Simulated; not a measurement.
A crystal relaxed with r2SCAN has space group P-4m2 (No. 115) and a = 3.286 Å, c = 5.700 Å.

```csv
atom,site,x,y,z
Si,1c,0.5000,0.5000,0.5000
Xx,1a,0.0000,0.0000,0.0000
O,2g,0.5000,0.0000,0.6220
O,2g,0.0000,0.5000,0.8236
```

With r2SCAN the valence top lies at A and the conduction bottom at Γ, 3.22 eV higher; the smallest vertical gap, at Γ, is 3.48 eV. With HSE06 the valence top lies at A and the conduction bottom at Γ, 4.22 eV higher; the smallest vertical gap, at Γ, is 4.41 eV. Meshes: r2SCAN 8×8×4, HSE06 4×4×4. r2SCAN's ε∞ is 4.3 along x and y, 4.2 along z.

**Question.** Which element is Xx?
A. Zr
B. Sn
C. Ti
D. Hf

**Answer.** D. Xx is Hf: HfSiO₄ on the sites of tetragonal HfO2 (relaxed group P-4m2) (no longer in that coordination). Si has 4 O at 1.78 Å; Hf has 4 O at 1.93 Å; O has 2 Si at 1.78 Å; O has 2 Hf at 1.93 Å.

All values are calculated for a non-magnetic cell, which may be hypothetical.

Spin-orbit coupling is left out, which matters wherever the heavy atoms make up the band edges.

The meshes of the hybrids are coarse, so their gaps aren't converged to the digits shown.

For a response run the program warns that the ground state's bands aren't all converged, so ε∞ carries an extra error.

Cost: 7 timed runs behind this (inputs of 6 atoms) took 5.5 to 85 s of wall time each (median 37 s), on 2 threads of AMD EPYC 7R13 (Zen 3), plus one NVIDIA H100 GPU for 3 of the runs. For example: r2SCAN single point, 8.5 s on 2 threads; r2SCAN relaxation, 48 s on 2 threads. This isn't a like-for-like benchmark. The hosts were shared, and the program was a development build.
